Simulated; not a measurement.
The elements of this relaxed trial crystal are hidden behind letters.

```
lattice vectors (Å)
   2.0665   -6.2714    0.0000
   2.0665    6.2714    0.0000
   0.0000    0.0000    7.5983
fractional positions
X 0.0000 0.0000 0.0000
X 0.0000 0.0000 0.5000
X 0.3915 0.6085 0.7500
X 0.6085 0.3915 0.2500
Z 0.7123 0.2877 0.7500
Z 0.2877 0.7123 0.2500
```

All numbers below come from DFT PBE, scalar-relativistic, plane waves, PAW. Plane waves to 420 eV, an 8×8×4 mesh through Γ for the 6-atom cell and 0.10 eV Gaussian smearing; no spin polarisation.

| Item | Value |
| --- | --- |
| Space group | Cmcm (No. 63) |
| Conventional cell | a = 4.133 Å, b = 12.543 Å, c = 7.598 Å |
| Volume per atom | 32.82 Å³ |
| Density | 8.91 g/cm³ |
| Energy over the elements | −0.06 eV/atom |
| Gap on the 8×8×4 mesh of the 6-atom cell | 0 eV (a metal) |

Energies are uncorrected and count from the elements' standard states at the same level.

Task: X is a d-block element of period 6 and Z is a p-block element of period 5. Which elements are they?

Result: X = Hg, Z = I, so the formula is Hg2I. Density times volume gives a mean mass of 8.91 × 32.82/1.6605 = 176.1 u per atom, and this set has 176.0 u. Hg on a site of symmetry 2/m is surrounded by 4 Hg at 3.12 Å; around Hg on a site of symmetry m2m lie 2 I at 3.05 Å and 4 Hg at 3.12 Å; I is surrounded by 2 Hg at 3.05 Å. Other sets within the hints have nearly the same mass, so mass alone doesn't settle it; this one was computed.

No dispersion correction is applied, so the spacing and binding between layers, chains or molecules are poorly described. These runs have no spin–orbit coupling, which can matter for Hg and I. A structure relaxed within its symmetry needn't be a true minimum. Another cell of the same search, in P-3m1, lies 78 meV/atom lower, so this cell isn't the stable form at this level.

Time and hardware: 3 of the runs behind this (PBE cell relaxation; inputs of 3 to 6 atoms) needed 60 s to 4.9 min of wall time each, on one thread of Arm Neoverse V2. Launch command: `dft run input.yaml --threads 1 --pin off --max-ram 2560MiB --backend cpu --events-out ev --progress --plain --runs-dir out`. The hosts were shared, so the times are rough. The program was a development build.
